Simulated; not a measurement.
Computed with DFT PBE, scalar-relativistic, plane waves, PAW. Cutoff 420 eV, Γ-centred meshes of about 0.25 Å⁻¹ or finer for metals and 0.3 Å⁻¹ for insulators (2π included), Gaussian smearing. No spin polarisation.

Relaxed structures of YSF, with energies over the first row. Coordination counts F or S atoms around Y (for each partner element, those within 1.25 times its shortest distance or 1.15 times the sum of covalent radii, where it is the nearest in units of that sum or under 1.3).

```json
{"#": "1", "form": "P4/mmm", "sites": "Y 1c; S 1a; F 1d", "V (Å³/atom)": "22.0", "coordination": "Y 6", "ΔE (meV/atom)": "0"}
{"#": "2", "form": "P6_3mc", "sites": "Y 2b; S 2b; F 2a", "V (Å³/atom)": "19.6", "coordination": "Y 7", "ΔE (meV/atom)": "9"}
{"#": "3", "form": "I4/mmm", "sites": "Y 4e; S 4e; F 4c", "V (Å³/atom)": "16.5", "coordination": "Y 9", "ΔE (meV/atom)": "48"}
```

A further structure, relaxed alike:

```cif
data_structure
_symmetry_space_group_name_H-M 'P 1'
_symmetry_Int_Tables_number 1
_cell_length_a 3.7886
_cell_length_b 3.7886
_cell_length_c 6.8681
_cell_angle_alpha 90.000
_cell_angle_beta 90.000
_cell_angle_gamma 90.000
_cell_volume 98.58
loop_
_atom_site_label
_atom_site_type_symbol
_atom_site_fract_x
_atom_site_fract_y
_atom_site_fract_z
_atom_site_occupancy
Y1 Y 0.00000 0.50000 0.77145 1
Y2 Y 0.50000 0.00000 0.22855 1
S1 S 0.00000 0.50000 0.35656 1
S2 S 0.50000 0.00000 0.64344 1
F1 F 0.00000 0.00000 0.00000 1
F2 F 0.50000 0.50000 0.00000 1
```

Q: Place it among the others.

A: It is the lowest, 71 meV/atom below row 1, with space group P4/nmm (No. 129) and 16.4 Å³/atom. Counting F or S atoms around Y, this cell has Y 9 and row 1 has Y 6. Around Y lie 4 F at 2.46 Å and 5 S at 2.82–2.85 Å; S has 5 Y at 2.82–2.85 Å, 4 F at 3.10 Å and 4 S at 3.33 Å; F has 4 Y at 2.46 Å, 4 F at 2.68 Å and 4 S at 3.10 Å.

With atoms moved at random, row 1, row 2 and the further cell came back. Row 3 had no clear such test and can be a saddle point. The part of the Crystallography Open Database at hand lists YSF in space group No. 194, which no cell shown has. Some structure types and database cells were kept out of the candidates from the start, so a known form may be missing.

Wall times, where recorded: PBE cell relaxation (4 runs, 3 to 6 atoms), 15 to 98 s each on one thread; PBE phonon run, 3.2 min on 3 threads. They ran on Arm Neoverse V2. Launch command of the longest: `dft run input.yaml --threads 3 --pin off --max-ram 7680MiB --backend cpu --events-out ev --progress --plain --runs-dir out`. The times give a sense of scale, and aren't a controlled comparison. The hosts were shared with other jobs. The program was a development build.
